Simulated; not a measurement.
## Relaxing Zn3S2

These are results of an electronic-structure code, DFT PBE, scalar-relativistic, plane waves, PAW, not measurements. Cutoff 420 eV, Γ-centred k mesh, Gaussian smearing, no spin polarisation in the final step.

This is the end of a relaxation of cell and atoms.

```
CELL_PARAMETERS angstrom
5.93205 0.00000 0.00000
0.00000 5.93205 0.00000
0.00000 0.00000 5.93205
ATOMIC_POSITIONS crystal
Zn 0.00000 0.50000 0.50000
Zn 0.00000 0.50000 0.00000
Zn 0.50000 0.00000 0.50000
Zn 0.00000 0.00000 0.50000
Zn 0.50000 0.00000 0.00000
Zn 0.50000 0.50000 0.00000
S 0.25000 0.25000 0.25000
S 0.25000 0.75000 0.75000
S 0.75000 0.75000 0.25000
S 0.75000 0.25000 0.75000
```

The zero of energy is the elements' standard structures at the same level; no fitted shifts are applied.

What space group does it have?

Pn-3m (No. 224). Conventional cell: a = 5.932 Å. Around Zn lie 4 S at 2.57 Å and 4 Zn at 2.97 Å; S has 6 Zn at 2.57 Å.

What is its formation energy per atom?

-0.10 eV/atom.

Is it a metal?

Yes, bands cross the Fermi level on the 6×6×6 mesh.

The final run used a 6×6×6 mesh on its 10-atom cell and 0.10 eV smearing. The k mesh leaves about 4 meV/atom of noise in metals. The cell came from a trial start, so Zn3S2 may not exist in this structure.

Cost: 3 runs of about 2.3 core-minutes in all, on Arm Neoverse V1 (shared hosts).